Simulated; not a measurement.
**SrFeNiH: relaxation**

Launch command:

```bash
dft run input.yaml --threads 2 --pin off --max-ram 3584MiB --backend cpu --events-out ev --progress --plain --runs-dir out
```

The input file (plane waves):

```yaml
crystal:
  lattice:
    - [4.02195382, 0.0, 0.0]
    - [-2.01097741, 3.48311822, 0.0]
    - [0.0, 0.0, 4.65742397]
  atoms:
    - { symbol: Sr, position: [0.0, 0.0, 0.0] }
    - { symbol: Ni, position: [0.3333, 0.6667, 0.4521], spin: 2, spin_axis: [0.44721, 0.0, 0.89443] }
    - { symbol: H, position: [0.6667, 0.3333, 0.9366] }
    - { symbol: Fe, position: [0.6667, 0.3333, 0.6006], spin: 4, spin_axis: [0.44721, 0.0, -0.89443] }
kpoints:
  mp_grid: { grid: [5, 5, 4], shift: [0, 0, 0] }
magnetization:
  noncollinear: true
  spin_orbit: false
scf:
  occupations: { method: gaussian, width: 0.0153 }
  lower_state_search: "off"
hamiltonian:
  pseudopotentials: { kind: paw }
  xc: lda
basis:
  ecutwfc: 420
  fft_grid_basis: typed
relax:
  max_steps: 60
output:
  forces: true
  stress: true
  eigenvalues: true
  bader: true
  populations: true
  elf: true
  write_potential: true
  volumetric_format: npy
  dos:
    e_range: [-12, 8]
    de: 0.05
    projected: { site_lists: { Fe: [Fe], H: [H], Ni: [Ni], Sr: [Sr] } }
    method: { smearing: { sigma: 0.1, scheme: gaussian } }
  write_density: true
checkpoint:
  read: saved_state
```

Origin of the cell: a known structure type with other elements, at an estimated volume, so it need not be a known compound.

The saved state is a converged single point of the same cell, with its larger moments on Ni2 (non-collinear), H3 (non-collinear), Fe4 (non-collinear).

Steps:

```json
{"step": "1", "ΔF (meV/atom)": "0.0", "max force component (eV/Å)": "2.449", "SCF iterations": "15", "step was": "accepted"}
{"step": "2", "ΔF (meV/atom)": "-115.1", "max force component (eV/Å)": "1.004", "SCF iterations": "11", "step was": "accepted"}
{"step": "3", "ΔF (meV/atom)": "-143.7", "max force component (eV/Å)": "0.170", "SCF iterations": "10", "step was": "accepted"}
{"step": "4", "ΔF (meV/atom)": "-144.2", "max force component (eV/Å)": "0.010", "SCF iterations": "11", "step was": "accepted"}
{"step": "5", "ΔF (meV/atom)": "-144.2", "max force component (eV/Å)": "0.010", "SCF iterations": "2", "step was": "accepted"}
```

The starting structure.

Space group P3m1 (No. 156); the run's cell has a = 4.022 Å, b = 4.022 Å, c = 4.657 Å, α = 90.00°, β = 90.00°, γ = 120.00°. Shortest distances: Fe–H 1.56 Å, H–Sr 2.34 Å, Fe–Ni 2.42 Å, Fe–Sr 2.98 Å, Ni–Sr 3.13 Å, H–Ni 3.24 Å.

The relaxed structure.

Space group P3m1 (No. 156); the run's cell has a = 4.022 Å, b = 4.022 Å, c = 4.657 Å, α = 90.00°, β = 90.00°, γ = 120.00°. Shortest distances: Fe–H 1.60 Å, Fe–Ni 2.33 Å, H–Sr 2.41 Å, H–Ni 2.90 Å, Fe–Sr 3.23 Å, Ni–Sr 3.25 Å.

```yaml
crystal:
  lattice:
    - [4.02196, 0.00000, 0.00000]
    - [-2.01098, 3.48312, 0.00000]
    - [0.00000, 0.00000, 4.65742]
  atoms:
    - { symbol: Sr, position: [0.00000, 0.00000, 0.02985] }
    - { symbol: Ni, position: [0.33335, 0.66665, 0.51916] }
    - { symbol: H, position: [0.66667, 0.33333, 0.89229] }
    - { symbol: Fe, position: [0.66668, 0.33332, 0.54800] }
```

* Free energy lowered by: 144.2 meV/atom
* Final pressure: -5.63 GPa
* Relaxation steps listed: 5
* Total moment: 2.73 μB

Caveats: a starting moment was lost; the SCF threshold is looser than advised for a stress; the k mesh is coarse if the cell is a metal; the magnetic state was chosen at the start cell and may not be the lowest after relaxing; the relaxation held the start's symmetry, so the end may be a saddle point.

It ran for 71 s on 2 threads of Intel(R) Xeon(R) 6975P-C (Granite Rapids), on a shared host, peak memory 0.62 GiB, from a saved density.
